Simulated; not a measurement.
Level of theory: DFT PBE, scalar-relativistic, plane waves, PAW. All cells share a 420 eV cutoff and Γ-centred k meshes spaced about 0.3 Å⁻¹ or finer (0.25 for metals, 2π included). Collinear spin where magnetic atoms keep a moment.

All energies are static (0 K, no zero-point motion).

Two forms of TiRuN2 were relaxed alike.

A. (no moments) Space group P-4m2 (No. 115), tetragonal, a = 3.247 Å, c = 4.539 Å. Around Ti lie 4 N at 1.97 Å, 8 Ru at 3.23 Å and 4 Ti at 3.25 Å; around Ru lie 4 N at 2.00 Å, 8 Ti at 3.23 Å and 4 Ru at 3.25 Å; N has 2 Ti at 1.97 Å and 2 Ru at 2.00 Å.

B. (ferromagnetic moments up to 0.3 μB) Space group P4/mmm (No. 123), tetragonal, a = 3.025 Å, c = 4.270 Å. Ti is surrounded by 6 N at 2.13–2.14 Å, 8 Ru at 3.02 Å and 4 Ti at 3.03 Å; around Ru lie 6 N at 2.13–2.14 Å, 8 Ti at 3.02 Å and 4 Ru at 3.03 Å; N on its first site is surrounded by 2 Ti at 2.13 Å and 4 Ru at 2.14 Å; around N on its second site lie 2 Ru at 2.13 Å and 4 Ti at 2.14 Å.

Question: Which form is favoured at zero pressure, and by what margin per atom?

Answer: A is lower, by 58 meV/atom. A has Ti and Ru ordered on zinc blende sites, space group P-4m2 (No. 115), 12.0 Å³/atom and no gap on its mesh; B has Ti and Ru ordered on rock salt sites, space group P4/mmm (No. 123), 9.8 Å³/atom and no gap. Counting N atoms around Ru and Ti (those within 1.25 times the shortest such distance or 1.15 times the sum of covalent radii), A has Ti 4, Ru 4 and B has Ti 6, Ru 6. Their magnetic states differ too. The lower one is the more open, so pressure narrows the difference. Both come from trial cells of a structure search, whose lowest cell (P3m1, 10.8 Å³/atom) lies 54 meV/atom below the lower of the two.

Another magnetic order may lie lower. Trial moments fell under 0.15 μB along the way in P-4m2; another start might hold them. With atoms moved at random, A came back. B had no clear such test and can be a saddle point. Some types were kept out of the candidates beforehand, so the set may lack a known form.

Time and hardware: 4 of the runs behind this (PBE cell relaxation; inputs of 4 atoms) took 39 s to 2.3 min of wall time each, on one thread of Intel Xeon at 2.7 GHz. Launch command: `dft run input.yaml --threads 1 --pin off --max-ram 2560MiB --backend cpu --events-out ev --progress --plain --runs-dir out`. The hosts were shared, so the times are rough. The program was a development build.
